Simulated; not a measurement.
Level of theory: DFT PBE, scalar-relativistic, plane waves, PAW. All cells share a 420 eV cutoff and Γ-centred k meshes spaced at most about 0.3 Å⁻¹ (about 0.25 or finer for metals, 2π included). No spin polarisation in the final relaxations.

All energies are static (0 K, no zero-point motion). All come from trial cells, and lower structures may exist.

Problem. These unrelaxed guesses for MgCdS are each relaxed within their symmetry. Order them by the energy at which they end, lowest first.
A.

```cif
data_structure
_symmetry_space_group_name_H-M 'P4/mmm'
_symmetry_Int_Tables_number 123
_cell_length_a 3.3539
_cell_length_b 3.3539
_cell_length_c 6.0692
_cell_angle_alpha 90.000
_cell_angle_beta 90.000
_cell_angle_gamma 90.000
_cell_volume 68.27
loop_
_atom_site_label
_atom_site_type_symbol
_atom_site_symmetry_multiplicity
_atom_site_Wyckoff_symbol
_atom_site_fract_x
_atom_site_fract_y
_atom_site_fract_z
_atom_site_occupancy
Mg1 Mg 1 d 0.50000 0.50000 0.50000 1
Cd1 Cd 1 b 0.00000 0.00000 0.50000 1
S1 S 1 c 0.50000 0.50000 0.00000 1
```

B.

```cif
data_structure
_symmetry_space_group_name_H-M 'P-6m2'
_symmetry_Int_Tables_number 187
_cell_length_a 4.3630
_cell_length_b 4.3630
_cell_length_c 4.3250
_cell_angle_alpha 90.000
_cell_angle_beta 90.000
_cell_angle_gamma 120.000
_cell_volume 71.30
loop_
_atom_site_label
_atom_site_type_symbol
_atom_site_symmetry_multiplicity
_atom_site_Wyckoff_symbol
_atom_site_fract_x
_atom_site_fract_y
_atom_site_fract_z
_atom_site_occupancy
Mg1 Mg 1 b 0.00000 0.00000 0.50000 1
Cd1 Cd 1 e 0.66667 0.33333 0.00000 1
S1 S 1 d 0.33333 0.66667 0.50000 1
```

C.

```cif
data_structure
_symmetry_space_group_name_H-M 'P4/mmm'
_symmetry_Int_Tables_number 123
_cell_length_a 4.0264
_cell_length_b 4.0264
_cell_length_c 4.6380
_cell_angle_alpha 90.000
_cell_angle_beta 90.000
_cell_angle_gamma 90.000
_cell_volume 75.19
loop_
_atom_site_label
_atom_site_type_symbol
_atom_site_symmetry_multiplicity
_atom_site_Wyckoff_symbol
_atom_site_fract_x
_atom_site_fract_y
_atom_site_fract_z
_atom_site_occupancy
Mg1 Mg 1 b 0.00000 0.00000 0.50000 1
Cd1 Cd 1 a 0.00000 0.00000 0.00000 1
S1 S 1 d 0.50000 0.50000 0.50000 1
```

D.

```cif
data_structure
_symmetry_space_group_name_H-M 'P4/nmm:1'
_symmetry_Int_Tables_number 129
_cell_length_a 4.2261
_cell_length_b 4.2261
_cell_length_c 6.6353
_cell_angle_alpha 90.000
_cell_angle_beta 90.000
_cell_angle_gamma 90.000
_cell_volume 118.51
loop_
_atom_site_label
_atom_site_type_symbol
_atom_site_symmetry_multiplicity
_atom_site_Wyckoff_symbol
_atom_site_fract_x
_atom_site_fract_y
_atom_site_fract_z
_atom_site_occupancy
Mg1 Mg 2 c 0.00000 0.50000 0.74646 1
Cd1 Cd 2 a 0.50000 0.50000 0.00000 1
S1 S 2 c 0.00000 0.50000 0.31830 1
```

Solution. D (ends in P4/nmm, 0 meV/atom), C (ends in P4/mmm, 94 meV/atom), B (ends in P-6m2, 110 meV/atom), A (ends in P4/mmm, 0.51 eV/atom).

No dispersion correction is applied, so the spacing and binding between layers, chains or molecules are poorly described (P-6m2), and this can change margins and order among such cells. Cells relaxed within their symmetry can be saddle points. Some types were kept out of the candidates beforehand, so the set may lack a known form.

Run times: 4 of the runs behind this (PBE cell relaxation; inputs of 3 to 6 atoms) needed 28 s to 3.4 min of wall time each, on one thread of Intel Xeon Platinum 8259CL (Skylake/Cascade Lake). Launch command: `dft run input.yaml --threads 1 --pin off --max-ram 2560MiB --backend cpu --events-out ev --progress --plain --runs-dir out`. The hosts were shared, and the program was a development build.
